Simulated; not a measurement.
input.yaml

```yaml
crystal:
  lattice:
    - [3.8054899709, 0.0, 0.0]
    - [-1.9027449855, 3.2956509887, 0.0]
    - [0.0, 0.0, 6.0983161453]
  atoms:
    - { symbol: Gd, position: [0.3333333333, 0.6666666667, 0.25], spin: 7.4 }
    - { symbol: Gd, position: [0.6666666667, 0.3333333333, 0.75], spin: 7.4 }
hamiltonian:
  xc: rpbe
  pseudopotentials:
    kind: paw
    paw:
      Gd: "pseudopotentials/Gd.paw"
basis:
  ecutwfc: 420
  fft_grid_basis: typed
kpoints:
  mp_grid: { grid: [13, 13, 7], shift: [0, 0, 0] }
magnetization:
  spin_polarized: true
scf:
  occupations: { method: fermi_dirac, width: 0.05 }
output:
  stress: true
```

Output

```
Engine: dft, x86_64-unknown-linux-gnu
Pseudopotentials: kind: paw
Pseudopotential: Gd, paw, valence charge 18, recommended cutoff 420 eV (normal) 
Functional definition: RPBE
  parameter kappa = 0.804
  parameter beta = 0.06672455060314922
  exchange = rpbe_x(kappa = kappa, mu = beta*pi^2/3)
  correlation = pbe_c(beta = beta)
Crystal: 2 atoms, lattice volume = 76.482 Å³
Basis set: ecut = 420 eV, 1485 PW (Γ)
Bands: 31, of which v1, the nominal top of the filled ones, is band 18 counted from 1 (17 counted from 0)
Symmetry: 24 space group operations
Space group: P63/mmc (ITA 194), of the structure as read, at distance tolerance 4.2e-5 Å
Magnetic group: BNS 194.263 (UNI 1493), of the structure as read, at distance tolerance 4.2e-5 Å
k-points: 84 of 1183
Non-local potential: Gd, projectors of the file, l = 0: 3, l = 1: 2, l = 2: 2, l = 3: 3
PAW form: soft (Blöchl's): semilocal exchange-correlation on the pseudo side does not see the compensation charge
PAW frozen core: Gd, regenerated for the run's functional, and the local potential with it (the file was generated under x = pbe(κ = 0.804, μ = 0.2195149727645171), c = pbe(β = 0.06672455060314922))
PAW one-centre angular grid: Gd, 590 points (default); XC on 64 Gauss nodes
Initial density: superposition of atomic densities (chi_scale 0.1, normalization cell)
Starting moments: Σ|m| = 14.8 μB on 2 of 2 sites
Initial wavefunctions: pseudopotential atomic-orbital guess
Functional: x = rpbe, c = pbe(β = 0.06672455060314922)
iter 1 solved again at ethr=6.78e-4 eV; its pass at ethr=3.10e-3 eV (dr2=2.44e-1 eV) is discarded
SCF iter   1: F=—  HF=-18685.912660 eV  |F-HF|=—  |Δ(HF+E_count)|=         —  Δρ=2.40e-2 (↑1.12e-2 ↓2.40e-2)  dr2=2.42e-1  dr2_m=1.94e-1  M=14.769 μB ∫|m|=14.769 μB  β_m=0.30  ethr=6.78e-4  ⟨swp⟩=1.0  Hψ=24181  notcnv=0
Mixer restart at iter 1: flushing history
spin=Collinear: Kerker preconditioning applied to the charge; magnetization (m = ρ↑ − ρ↓) channel mixes plain (no charge-response kernel on spin).
SCF iter   2: F=—  HF=-18686.024715 eV  |F-HF|=—  |Δ(HF+E_count)|=   1.12e-1  Δρ=2.09e-2 (↑8.90e-3 ↓2.09e-2)  dr2=2.17e-1  dr2_m=1.36e-1  M=14.863 μB ∫|m|=14.863 μB  β_m=0.41  ethr=6.72e-4  ⟨swp⟩=1.6  Hψ=5521  notcnv=0
SCF iter   3: F=—  HF=-18686.309255 eV  |F-HF|=—  |Δ(HF+E_count)|=   2.85e-1  Δρ=8.47e-3 (↑4.42e-3 ↓8.47e-3)  dr2=4.84e-2  dr2_m=2.43e-2  M=15.200 μB ∫|m|=15.200 μB  β_m=0.58  ethr=6.02e-4  ⟨swp⟩=3.5  Hψ=11484  notcnv=0
SCF iter   4: F=—  HF=-18686.353138 eV  |F-HF|=—  |Δ(HF+E_count)|=   4.39e-2  Δρ=2.46e-3 (↑1.41e-3 ↓2.46e-3)  dr2=7.38e-3  dr2_m=1.49e-3  M=15.433 μB ∫|m|=15.433 μB  β_m=0.66  ethr=1.34e-4  ⟨swp⟩=3.1  Hψ=12086  notcnv=0  defer=9
SCF iter   5: F=—  HF=-18686.358619 eV  |F-HF|=—  |Δ(HF+E_count)|=   5.48e-3  Δρ=7.72e-4 (↑4.38e-4 ↓7.72e-4)  dr2=9.91e-4  dr2_m=9.21e-5  M=15.433 μB ∫|m|=15.433 μB  β_m=0.83  ethr=2.05e-5  ⟨swp⟩=2.0  Hψ=10169  notcnv=0  defer=29
SCF iter   6: F=—  HF=-18686.358977 eV  |F-HF|=—  |Δ(HF+E_count)|=   3.58e-4  Δρ=2.01e-4 (↑1.71e-4 ↓2.01e-4)  dr2=9.15e-5  dr2_m=1.67e-6  M=15.439 μB ∫|m|=15.439 μB  β_m=0.91  ethr=2.75e-6  ⟨swp⟩=2.0  Hψ=8699  notcnv=0  defer=29
SCF iter   7: F=—  HF=-18686.359027 eV  |F-HF|=—  |Δ(HF+E_count)|=   4.95e-5  Δρ=5.41e-5 (↑4.70e-5 ↓5.41e-5)  dr2=9.16e-6  dr2_m=4.50e-7  M=15.435 μB ∫|m|=15.435 μB  β_m=0.96  ethr=2.54e-7  ⟨swp⟩=2.0  Hψ=8457  notcnv=0  defer=29
SCF iter   8: F=—  HF=-18686.359031 eV  |F-HF|=—  |Δ(HF+E_count)|=   4.64e-6  Δρ=2.59e-5 (↑9.27e-6 ↓2.59e-5)  dr2=1.07e-6  dr2_m=7.65e-8  M=15.436 μB ∫|m|=15.436 μB  β_m=0.98  ethr=2.55e-8  ⟨swp⟩=2.2  Hψ=8329  notcnv=0  defer=28
SCF iter   9: F=—  HF=-18686.359032 eV  |F-HF|=—  |Δ(HF+E_count)|=   1.09e-6  Δρ=7.79e-6 (↑3.68e-6 ↓7.79e-6)  dr2=5.75e-8  dr2_m=1.41e-8  M=15.436 μB ∫|m|=15.436 μB  β_m=0.99  ethr=2.97e-9  ⟨swp⟩=2.0  Hψ=9384  notcnv=0  defer=28
SCF iter  10: F=-18686.359033 eV  HF=-18686.359033 eV  |F-HF|=7.03e-8  |Δ(HF+E_count)|=   1.85e-7  Δρ=9.29e-6 (↑9.70e-7 ↓9.29e-6)  dr2=7.17e-8  dr2_m=1.47e-8  M=15.436 μB ∫|m|=15.436 μB  ethr=1.60e-10  ⟨swp⟩=3.0  Hψ=19236  notcnv=0
SCF 1 converged in 10 iterations: F = -18686.359033 eV  dr2 = 7.17e-8
SCF converged after 10 iterations
Magnetization: 15.4360 μB (25.7180 up, 10.2820 down)
Absolute magnetization: 15.4360 μB (∫|ρ↑−ρ↓|, with the PAW one-centre terms)
Spin contamination: 0.0242 ħ² per cell (⟨S²⟩ above its minimum at these occupations)
Per-site moments (μB) at R_I (Å): [(7.401017244993224, 1.5502876298287431), (7.401017244993224, 1.5502876298287431)]
Free energy (F): -18686.359033 eV
Harris-Foulkes:  -18686.359033 eV  (|F-HF|=7.03e-8)
Internal energy: -18686.321352 eV  (E = F + TS)
E sigma→0 (E₀):  -18686.340192 eV
Entropy (-TS):   -0.037680 eV (-18.840 meV/atom)
Fermi energy:    10.454490 eV
--- Per-component energies (eV) ---
  E_band       = -135.947458
  E_kinetic    = 798.112583
  E_local      = -4554.419378  (includes V_loc(G=0)·N_el)
  E_nonlocal   = 580.854730
  E_hartree    = 1874.463240
  E_xc         = -463.910257
  E_vxc        = -500.916963  (∫ρ·V_xc dr)
  E_paw        = -12921.854695  (= ΣΔE_a)
  E_vpaw       = -208.483425  (= ΣTr[D̂ρ^β])
  E_aug_tail   = 0.000000  (compensation charges beyond the density's cutoff)
  E_ewald      = -3999.297859
  E_core_change = -0.269715  (= ΣΔE_core)
  E_smearing   = -0.037680  (= −TS)
  E_closure    = 0.000000  (closes the sum)
  Σ components = -18686.359033   (vs F -18686.359033, Δ=0.00e0)
--- Stress (GPa, compression-positive) ---
       -2.057504      -0.000000      -0.000000
       -0.000000      -2.057504       0.000000
       -0.000000       0.000000      -1.950548
  P = ⅓ Tr σ = -2.0219 GPa (-20.219 kbar)
```

Open f shells have many self-consistent states, so the state found may not be the lowest.

Timing: the RPBE equation of state behind this (2 atoms in its input) needed 4.9 s of wall time on 4 threads (processor not recorded). The program was a development build.
